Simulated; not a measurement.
# Calculated with an electronic-structure code: YSi, settings compared

Input:

```yaml
crystal:
  lattice:
    - [0.0, 2.834533, 2.834533]
    - [2.834533, 0.0, 2.834533]
    - [2.834533, 2.834533, 0.0]
  atoms:
    - { symbol: Si, position: [0.0, 0.0, 0.0] }
    - { symbol: "Y", position: [0.5, 0.5, 0.5] }
  symmetry: { tolerance: 0.0003 }
kpoints:
  mp_grid: { grid: [6, 6, 6], shift: [0, 0, 0] }
magnetization:
  spin_polarized: false
scf:
  occupations: { method: fermi_dirac, width: 0.1492 }
hamiltonian:
  pseudopotentials: { kind: paw }
  xc: r2scan
basis:
  ecutwfc: 500
output:
  forces: true
  stress: true
  eigenvalues: true
```

Run with:

```bash
dft run input.yaml --threads 1 --pin off --max-ram 2560MiB --backend cpu --events-out ev --progress --plain --runs-dir out
```

Origin of the cell: a known structure type with other elements, at an estimated volume, so it need not be a known compound.

Output of this run (shortened):

```
band count auto-derived: 13 (N_el = 15.0; filled up to band 8; 12 by the electrons, moments and atoms)
Pseudopotentials: kind: paw
Pseudopotential: Si, paw, valence charge 4, recommended cutoff 500 eV (meta_gga), Si.paw
Pseudopotential: Y, paw, valence charge 11, recommended cutoff 500 eV (meta_gga), Y.paw
Functional definition: r2SCAN
  exchange = r2scan_x(k0 = k0, k1 = k1, a1 = a1)
  correlation = r2scan_c
Crystal: 2 atoms, lattice volume = 45.549 Å³
Basis set: ecut = 500 eV, 1139 PW (Γ), exchange–correlation on 120×120×120 points (64 copies of the dense FFT grid, shifted against one another)
Bands: 13, of which v1, the nominal top of the filled ones, is band 8 counted from 1 (7 counted from 0)
Symmetry: 48 space group operations
[… 8 lines left out …]
Initial density: superposition of atomic densities (neutral atoms: chi_scale 0, normalization atom), corrected by the library's trained network
Functional: x = r2scan, c = r2scan; τ floored in thin density (d = 2e-4 eV/Å³)
SCF iter   1: F=—  HF=-4499.776783 eV  Δρ=4.48e-3  dr2=7.55e-3  dr2_τ=8.77e-3
SCF iter   2: F=—  HF=-4499.820318 eV  Δρ=3.14e-3  dr2=4.54e-3  dr2_τ=4.21e-5
SCF iter   3: F=—  HF=-4499.820154 eV  Δρ=4.89e-4  dr2=1.13e-4  dr2_τ=5.04e-5
SCF iter   4: F=—  HF=-4499.820227 eV  Δρ=1.69e-4  dr2=9.39e-6  dr2_τ=2.13e-7
SCF iter   5: F=—  HF=-4499.820234 eV  Δρ=2.58e-5  dr2=3.08e-7  dr2_τ=3.31e-8
SCF iter   6: F=-4499.820234 eV  HF=-4499.820234 eV  Δρ=6.26e-6  dr2=2.43e-8  dr2_τ=6.86e-10
SCF 1 converged in 6 iterations: F = -4499.820234 eV  dr2 = 2.43e-8
SCF converged after 6 iterations
Free energy (F): -4499.820234 eV
Harris-Foulkes:  -4499.820234 eV  (|F-HF|=1.53e-8)
Internal energy: -4499.719859 eV  (E = F + TS)
E sigma→0 (E₀):  -4499.770047 eV
Entropy (-TS):   -0.100376 eV (-50.188 meV/atom)
Fermi energy:    8.911493 eV
--- Per-component energies (eV) ---
  E_band       = -105.465001
  E_kinetic    = 347.487527
  E_local      = -625.261940  (includes V_loc(G=0)·N_el)
  E_nonlocal   = 75.751229
  E_hartree    = 203.944355
  E_xc         = -220.779110
  E_vxc        = -273.426721  (∫ρ·V_xc dr)
  E_paw        = -3361.108931  (= ΣΔE_a)
  E_vpaw       = -51.966036  (= ΣTr[D̂ρ^β])
  E_aug_tail   = 0.000009  (compensation charges beyond the density's cutoff)
  E_vtau       = 14.062696  (kinetic-family band-sum trace: ∫τ·v_τ [+ j·A + Jᵃ·Aᵃ] dr)
  E_ewald      = -919.522610
  E_core_change = -0.230386  (= ΣΔE_core)
  E_smearing   = -0.100376  (= −TS)
  Σ components = -4499.820234   (vs F -4499.820234, Δ=0.00e0)
--- Forces (eV/Å), atoms counted from 1 ---
  atom   1  Si    -0.000000     0.000000    -0.000000
  atom   2  Y      0.000000    -0.000000     0.000000
  max |Σ_I F_I| component: 0.0 eV/Å
--- Stress (GPa, compression-positive) ---
        6.988191       0.000000       0.000000
        0.000000       6.988191       0.000000
        0.000000       0.000000       6.988191
  P = ⅓ Tr σ = 6.9882 GPa (69.882 kbar)
```

The same input was run again with these changes:

1. `basis.ecutrho_ratio` default → 8; `hamiltonian.xc` r2scan → pbe
2. `magnetization` { spin_polarized: false } → { spin_polarized: true } (starts: random); `scf.occupations.width` 0.1492 → default; `scf.occupations.method` fermi_dirac → tetrahedron; typed moments: Si1 4, Y2 1
3. `scf.algorithm` default → density_mixing; `accuracy` default → medium
4. `scf.initial_density.chi_scale` default → 0.0; `scf.occupations.method` fermi_dirac → gaussian; `scf.occupations.width` 0.1492 → 0.2; `hamiltonian.hubbard` default → { sites: [{ species: "Y", l: d, u_eff: 6.0 }], double_counting: fll }

```csv
run,end,SCF iterations,P (GPa),max force component (eV/Å),moment (μB),ΔE(σ→0) (meV/atom)
base,converged,6,6.99,0.000,–,0
1,converged,6,5.95,0.000,–,–
2,converged,22,6.74,0.000,0.00,7.45
3,converged,6,6.99,0.000,–,0.00
4,converged,8,17.66,0.000,–,–
```

Energies are compared only where functional, datasets, charge and starting cell are the same.

Not properties of the system: run 4 (too coarse or loose: `scf.occupations.width` = 0.2).

Caveats of the base run: no moments, though an odd count or open d shells may carry them; the k mesh is coarse if the cell is a metal.

Run 2: a starting moment was lost; forces and stress under tetrahedra may miss the slope of the energy.
Run 4: wide smearing.

The base run ran for 1.9 s on 1 thread of Arm Neoverse V2, on a shared host, peak memory 0.39 GiB, from the program's own first density.
